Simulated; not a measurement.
## Structure search for Si4Cl

Method: DFT PBE, scalar-relativistic, plane waves, PAW. All cells share a 420 eV cutoff and Γ-centred k meshes spaced at most about 0.3 Å⁻¹ (about 0.25 or finer for metals, 2π included). No spin polarisation.

The zero of energy is the elements' standard structures at the same level (Cl₂ as a molecule); no fitted shifts are applied.

Temperature and zero-point effects are left out. The comparison covers the computed candidates alone. For metals, differences of a few meV/atom aren't resolved. Weakly bound directions are ill-defined at this level, which has no dispersion term (Cmmm, I4/mmm), and this can change margins and order among such cells.

Invented guesses were relaxed alike, and ends that match in structure were merged. ΔE counts from the first row. Coordination counts Si atoms around Cl (those within 1.25 times the shortest such distance or 1.15 times the sum of covalent radii; the shortest distance is added where it is long for a bond). The ends were matched against large subsets of the Crystallography Open Database and the Materials Project, so a missing match doesn't prove that a structure is unreported.

```csv
#,reached from,type and space group,atoms,Å³/atom,coordination,ΔE (meV/atom),gap on mesh (eV),in databases
1,"a relaxed cell, shaken at random and relaxed again",P-1 (No. 2),10,23.7,Cl 1,0,0.00,no match
2,random cell,P6/mmm (No. 191),5,22.4,Cl 2,322,0.00,no match
3,OsCl4 type (Cmmm),Cmmm (No. 65),5,24.3,Cl 2,349,0.00,no match
4,PbF4 type (I4/mmm),I4/mmm (No. 139),5,22.9,Cl 4,577,0.00,no match
5,ordered vacancies on the anion sites of cuprite,P-43m (No. 215),5,19.9,Cl 4,862,0.00,no match
6,random cell,P4/mmm (No. 123),5,22.4,Cl 4,868,0.00,no match
7,Hg4Pt type (Im-3m),Im-3m (No. 229),5,19.8,Cl 8 from 2.5 Å,1035,0.00,no match
8,Ni4N type (Pm-3m),Pm-3m (No. 221),5,21.2,Cl 6,1275,0.00,no match
```

The lowest: Space group P-1 (No. 2), triclinic, a = 5.770 Å, b = 5.930 Å, c = 7.431 Å, α = 77.2°, β = 80.7°, γ = 74.3°. Around Si on its first site lie 4 Si at 2.30–2.41 Å; Si on its second site has 4 Si at 2.35–2.41 Å; Si on its third site has 3 Si at 2.30–2.35 Å; around Si on its fourth site lie 1 Cl at 2.18 Å and 3 Si at 2.39–2.41 Å; around Cl lies 1 Si at 2.18 Å. Its energy over the elements is +0.07 eV/atom. A positive value: parting into the elements would lower its energy. An observed structure of this formula, if there is one, may be missing.

```cif
data_structure
_symmetry_space_group_name_H-M 'P-1'
_symmetry_Int_Tables_number 2
_cell_length_a 5.7702
_cell_length_b 5.9295
_cell_length_c 7.4306
_cell_angle_alpha 77.187
_cell_angle_beta 80.700
_cell_angle_gamma 74.329
_cell_volume 237.29
loop_
_atom_site_label
_atom_site_type_symbol
_atom_site_symmetry_multiplicity
_atom_site_Wyckoff_symbol
_atom_site_fract_x
_atom_site_fract_y
_atom_site_fract_z
_atom_site_occupancy
Si1 Si 2 i 0.73739 0.50068 0.31539 1
Si2 Si 2 i 0.00486 0.23480 0.81386 1
Si3 Si 2 i 0.67931 0.40784 0.63497 1
Si4 Si 2 i 0.05347 0.81069 0.85556 1
Cl1 Cl 2 i 0.68338 0.83063 0.81245 1
```

The second: Space group P6/mmm (No. 191), hexagonal, a = 4.169 Å, c = 7.441 Å. Around Si on a site of symmetry -6m2 lie 3 Si at 2.41 Å and 6 Si at 2.74 Å; around Si on a site of symmetry 6mm lie 1 Cl at 2.41 Å and 7 Si at 2.61–2.74 Å; Cl is surrounded by 2 Si at 2.41 Å. Counting Si atoms around Cl, the first has Cl 1 and the second has Cl 2. The first holds Si–Si bonds in all directions (shortest 2.30 Å); the second holds Si–Si nets (shortest 2.41 Å). Shaken at random and relaxed again, row 4 falls into row 1, 0.58 eV/atom lower, so it is a saddle point or a shallow minimum. Cells without such a test can be saddle points. Some types were kept out of the candidates beforehand, so the set may lack a known form.
